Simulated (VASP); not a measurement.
# GaSb: elastic tensor

GaSb, F-43m (no. 216), 2 atoms in the cell. PBE, elastic tensor by finite differences; PAW potentials Sb, Ga_d (PBE set).

Geometry: relaxed with this functional.

## Input

INCAR:
```
ALGO     = Normal         # electronic algorithm
EDIFF    = 1E-7           # SCF threshold, eV
ENCUT    = 630            # plane-wave cutoff, eV
GGA      = PE             # functional
IBRION   = 6              # ionic algorithm
ISIF     = 3              # what is computed and relaxed
ISMEAR   = 0              # smearing method
KPAR     = 2            
LASPH    = T              # aspherical terms in the spheres
LCHARG   = F              # write CHGCAR
LREAL    = F              # projectors in reciprocal space
LWAVE    = F              # write WAVECAR
NELM     = 120            # most SCF steps
NFREE    = 2            
NSW      = 1              # ionic steps
POTIM    = 0.015          # step
PREC     = Accurate       # precision mode
SIGMA    = 0.02           # smearing width, eV
```

KPOINTS:
```
Automatic mesh
0
Gamma
  10 10 10
  0 0 0
```

POSCAR:
```
GaSb
1.0
    0.0000000000      3.1085691529      3.1085691529
    3.1085691529      0.0000000000      3.1085691529
    3.1085691529      3.1085691529      0.0000000000
Sb Ga
1 1
Direct
    0.7500000000      0.7500000000      0.7500000000
    0.0000000000      0.0000000000      0.0000000000
```

Commands:
```
cat potpaw_PBE.64/Sb/POTCAR potpaw_PBE.64/Ga_d/POTCAR > POTCAR
mpirun -np 2 vasp_std > vasp.out
```

## Result

- Bulk modulus (GPa): 44.4
- Shear modulus (GPa): 28.1
- Lowest eigenvalue of the elastic tensor (GPa): 34.9
- Young's modulus (GPa): 69.6
- Poisson's ratio: 0.239

Elastic tensor (GPa):

|  | xx | yy | zz | yz | xz | xy |
|---|---|---|---|---|---|---|
| xx | 71.5 | 30.9 | 30.9 | -0.0 | 0.0 | 0.0 |
| yy | 30.9 | 71.5 | 30.9 | 0.0 | 0.0 | -0.0 |
| zz | 30.9 | 30.9 | 71.5 | -0.0 | -0.0 | 0.0 |
| yz | -0.0 | 0.0 | -0.0 | 34.9 | 0.0 | 0.0 |
| xz | 0.0 | 0.0 | -0.0 | 0.0 | 34.9 | 0.0 |
| xy | 0.0 | -0.0 | 0.0 | 0.0 | 0.0 | 34.9 |

Limits: this mesh shows next to no band gap under this functional, though the smearing is one for insulators; the cell was relaxed beforehand at a higher cutoff and on a dense mesh; whether these settings would do for relaxing it wasn't tried.

VASP 6.6.1 took 744 s on 2 cores (Intel Xeon Platinum 8259CL @ 2.50GHz (Skylake/Cascade Lake)), a shared host.
